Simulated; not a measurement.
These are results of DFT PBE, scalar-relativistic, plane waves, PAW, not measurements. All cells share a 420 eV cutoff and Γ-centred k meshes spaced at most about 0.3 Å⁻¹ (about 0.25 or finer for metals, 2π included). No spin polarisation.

All energies are static (0 K, no zero-point motion).

**Question.** Order these relaxed structures of Sr2I by energy, lowest first, with the energy over the lowest of them.
A.

```
CELL_PARAMETERS angstrom
4.33498 0.00000 0.00000
-2.16749 3.75420 0.00000
0.00000 0.00000 8.44724
ATOMIC_POSITIONS crystal
Sr 0.33333 0.66667 0.80136
Sr 0.66667 0.33333 0.19864
I 0.00000 0.00000 0.50000
```

B.

```
CELL_PARAMETERS angstrom
7.57093 0.00000 0.00000
0.00000 8.99858 0.00000
0.00000 0.00000 4.27273
ATOMIC_POSITIONS crystal
Sr 0.30717 0.83504 0.50000
Sr 0.80717 0.66496 0.00000
Sr 0.69283 0.16496 0.50000
Sr 0.19283 0.33504 0.00000
I 0.50000 0.50000 0.50000
I 0.00000 0.00000 0.00000
```

C.

```
CELL_PARAMETERS angstrom
6.63790 0.00000 0.00000
-3.31895 5.74859 0.00000
0.00000 0.00000 4.07377
ATOMIC_POSITIONS crystal
Sr 0.33333 0.66667 0.50000
Sr 0.66667 0.33333 0.50000
I 0.00000 0.00000 0.00000
```

D.

```
CELL_PARAMETERS angstrom
0.00000 4.16941 4.16941
4.16941 0.00000 4.16941
4.16941 4.16941 0.00000
ATOMIC_POSITIONS crystal
Sr 0.25000 0.25000 0.25000
Sr 0.75000 0.75000 0.75000
I 0.00000 0.00000 0.00000
```

**Answer.** A (0 meV/atom), B (146 meV/atom), D (418 meV/atom), C (580 meV/atom). Forms: A anti-cadmium iodide type, P-3m1; B anti-CaCl2 type, Pnnm; D anti-fluorite type, Fm-3m; C P6/mmm. Counting I atoms around Sr (those within 1.25 times the shortest such distance or 1.15 times the sum of covalent radii; the shortest distance is added where it is long for a bond): A has Sr 3; B has Sr 3; D has Sr 4; C has Sr 6 from 4.3 Å. All come from invented guesses. Shaken at random and relaxed again, A came back.

Spin–orbit coupling, which can matter for I, is left out. In P-3m1, Fm-3m, P6/mmm an odd number of electrons in the primitive cell allows no gap without spin; a larger cell or a magnetic state could open one. A magnetic state wasn't ruled out in cells without spin, among them P-3m1, Pnnm, Fm-3m, P6/mmm. Cells without such a test can be saddle points. Some structure types and database cells were kept out of the candidates from the start, so a known form may be missing.
